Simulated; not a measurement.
Charge transition levels of Hf started on an Al site in wurtzite AlN

Supercell of 96 atoms (a = 9.341 Å, b = 10.787 Å, c = 9.967 Å, α = 90.00°, β = 90.00°, γ = 90.00°), the single k point (¼, ¼, ¼) without its symmetry partners, the program with PAW and plane waves, without spin–orbit coupling. Each charge state was relaxed with PBEsol; other functionals are single points on PBEsol atoms; where several starts ran, each row takes the lowest. The valence top and gap of the host come from its small cell on a dense mesh, with the band extrema sought between the mesh points, lined up by the mean potential. Energies hold the monopole and alignment terms (assumed dielectric constant 8.5) and put the Fermi level at the host's valence top.

PBEsol (host gap 4.09 eV):

```
charge  energy less that of q = +1 (eV)  moment (μB)  nearest atoms to the placed atom or the middle of the vacant sites (Å)
    +1                            0.000  0 (no spin)                                          N 2.02, N 2.02, N 2.02, N 2.04
    0*                            4.038          1.0                                          N 2.02, N 2.02, N 2.10, N 2.13
   −1*                            8.599  0 (no spin)                                          N 2.02, N 2.03, N 2.15, N 2.18
```

Q: Where do the PBEsol transition levels lie? A level (q/q′) is [E(q′) − E(q)]/(q − q′).

A: Among the charges computed, from the valence top: (+1/0) at 4.04 eV (with a starred state); (0/−1) at 4.56 eV (with a starred state), above the gap.

Q: With a host gap of 5.54 eV, estimate where HSE06 puts the levels of the charges +1, 0, −1.

A: Among the charges computed, from the valence top: (+1/0) at 4.96 eV; (0/−1) at 5.60 eV, above the gap.

HSE06 (host gap 5.54 eV):

| charge | energy less that of q = +1 (eV) | moment (μB) | nearest atoms to the placed atom or the middle of the vacant sites (Å) |
| --- | --- | --- | --- |
| +1 | 0.000 | 0 (no spin) | N 2.02, N 2.02, N 2.02, N 2.04 |
| 0 | 4.958 | 1.0 | N 2.02, N 2.02, N 2.10, N 2.13 |
| −1 | 10.554 | 0 (no spin) | N 2.02, N 2.03, N 2.15, N 2.18 |

Q: By HSE06 the formation energies against the elements at the valence top are -2.21 eV (q = +1), 2.75 eV (q = 0), 8.34 eV (q = −1). Which of these states is stable with the Fermi level 1.39 eV above the valence top?

A: E(q) + q·E_F gives -0.82 eV (q = +1), 2.75 eV (q = 0), 6.95 eV (q = −1), so q = +1 (charges beyond the list could lie lower).

* the charge sits partly or wholly in a band of the host, so this cell can't place a level with this state, and a match or miss with it says little.

A level within a few tenths of an eV of an edge may be shallow, or near the edge only because that functional's gap is too small. A cell of this size at one k point can't place a shallow carrier.

Semilocal functionals tend to spread a hole or an electron that a hybrid traps, and a hybrid on PBEsol atoms lacks the distortion that traps it.

The alignment term reaches 0.32 eV here, and the levels are uncertain by a good part of that.

By PBEsol the host's top filled band at this k point lies 0.20 eV below the valence top and its lowest empty band 0.77 eV above the conduction edge. A charge in those bands shifts the levels by as much, and the point-charge term doesn't apply to it.

A level outside the gap means that one of its two charge states isn't stable for a Fermi level in the gap, in this cell.

Hafnium on the aluminium site acts as a donor: it brings four valence electrons to a site that needs three, so the positive state corresponds formally to Hf(IV) with an empty 5d shell. Its listed Hf–N distances, 2.02 to 2.04 Å, exceed the usual Al–N bond length, as expected for the larger ion. HSE06 puts the (+1/0) level at 4.96 eV, high in the gap but below the conduction edge. This suggests that the extra electron is bound rather than freely donated, probably in a Hf 5d state with Hf–N antibonding character. The longer distances in the neutral cell would fit such a state, but don't prove it. Whether Hf can also trap a second electron remains open, since the HSE06 (0/−1) level lies too close to the conduction edge to decide.

The negative formation energy of the positive state at the valence top doesn't by itself imply high solubility, because the elemental reference leaves out competition from the very stable hafnium nitride.

Wall times, where recorded: PBEsol single point (3 runs), 0.7 to 31 s each on 7 to 8 threads, plus one NVIDIA GB300 GPU for one of the runs; PBEsol relaxation (3 runs, 96 atoms), 4.2 to 17 s each on one NVIDIA GB200 GPU, with 8 threads; HSE06 single point (7 runs), 9 s to 5.6 min each on 7 to 8 threads, plus one NVIDIA GB200 or GB300 GPU for 5 of the runs. They ran on 7 to 8 threads of Arm Neoverse V2 (where recorded), plus one NVIDIA GB200 or GB300 GPU for 9 of the runs. The times give a sense of scale, and aren't a controlled comparison. Some machines were shared, so the times are rough. The program was a development build.
